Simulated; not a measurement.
Computed with DFT PBE, scalar-relativistic, plane waves, PAW. All cells share a 420 eV cutoff and Γ-centred k meshes spaced about 0.3 Å⁻¹ or finer (0.25 for metals, 2π included). No spin polarisation.

All energies are static (0 K, no zero-point motion).

Compare these two cells of GeBi5O, each relaxed at this level.

A.

```cif
data_structure
_symmetry_space_group_name_H-M 'P3m1'
_symmetry_Int_Tables_number 156
_cell_length_a 3.4294
_cell_length_b 3.4294
_cell_length_c 19.0229
_cell_angle_alpha 90.000
_cell_angle_beta 90.000
_cell_angle_gamma 120.000
_cell_volume 193.75
loop_
_atom_site_label
_atom_site_type_symbol
_atom_site_symmetry_multiplicity
_atom_site_Wyckoff_symbol
_atom_site_fract_x
_atom_site_fract_y
_atom_site_fract_z
_atom_site_occupancy
Ge1 Ge 1 a 0.00000 0.00000 0.08494 1
Bi1 Bi 1 c 0.66667 0.33333 0.88012 1
Bi2 Bi 1 b 0.33333 0.66667 0.72952 1
Bi3 Bi 1 a 0.00000 0.00000 0.56651 1
Bi4 Bi 1 b 0.33333 0.66667 0.25338 1
Bi5 Bi 1 c 0.66667 0.33333 0.40659 1
O1 O 1 b 0.33333 0.66667 0.04394 1
```

B.

```cif
data_structure
_symmetry_space_group_name_H-M 'P4/nmm:1'
_symmetry_Int_Tables_number 129
_cell_length_a 4.1314
_cell_length_b 4.1314
_cell_length_c 22.1801
_cell_angle_alpha 90.000
_cell_angle_beta 90.000
_cell_angle_gamma 90.000
_cell_volume 378.58
loop_
_atom_site_label
_atom_site_type_symbol
_atom_site_symmetry_multiplicity
_atom_site_Wyckoff_symbol
_atom_site_fract_x
_atom_site_fract_y
_atom_site_fract_z
_atom_site_occupancy
Ge1 Ge 2 c 0.50000 0.00000 0.54824 1
Bi1 Bi 2 c 0.50000 0.00000 0.05420 1
Bi2 Bi 2 c 0.00000 0.50000 0.76984 1
Bi3 Bi 2 c 0.50000 0.00000 0.69298 1
Bi4 Bi 2 c 0.00000 0.50000 0.58528 1
Bi5 Bi 2 c 0.00000 0.50000 0.15276 1
O1 O 2 a 0.00000 0.00000 0.00000 1
```

Question: Which form is favoured at zero pressure, and by what margin per atom?

Answer: B is lower, by 68 meV/atom. A has space group P3m1 (No. 156), 27.7 Å³/atom and no gap on its mesh; B has space group P4/nmm (No. 129), 27.0 Å³/atom and no gap. Counting Bi or Ge atoms around O (for each partner element, those within 1.25 times its shortest distance or 1.15 times the sum of covalent radii, where it is the nearest in units of that sum or under 1.3), A has O 3 and B has O 4. In A, Ge is surrounded by 3 O at 2.13 Å, 6 Ge at 3.43 Å and 3 Bi at 3.77 Å; Bi on its first site is surrounded by 9 Bi at 3.43–3.48 Å and 3 O at 3.69 Å; O is surrounded by 3 Ge at 2.13 Å, 6 O at 3.43 Å, 3 Bi at 3.69 Å and 1 Bi at 3.98 Å; 4 more sites not described. In B, Ge has 6 Bi at 2.96–3.21 Å and 4 Ge at 3.62 Å; around Bi on its first site lie 4 O at 2.39 Å, 9 Bi at 3.65–3.90 Å and 4 Bi at 4.13 Å; O is surrounded by 4 Bi at 2.39 Å and 4 O at 2.92 Å; 4 more sites not described. Both come from trial cells of a structure search, whose lowest cell (P4/nmm, 27.9 Å³/atom) lies 43 meV/atom below the lower of the two.

These runs have no spin–orbit coupling, which can matter for Bi. Cells relaxed within their symmetry can be saddle points. Some candidate types were left out of the draw beforehand, so a known form may be missing.

Cost: 3 of the runs behind this (PBE cell relaxation; inputs of 7 to 14 atoms) took 7.7 to 22 min of wall time each, on one thread of Arm Neoverse V2. Launch command: `dft run input.yaml --threads 1 --pin off --max-ram 2560MiB --backend cpu --events-out ev --progress --plain --runs-dir out`. The hosts were shared with other jobs. The program was a development build.
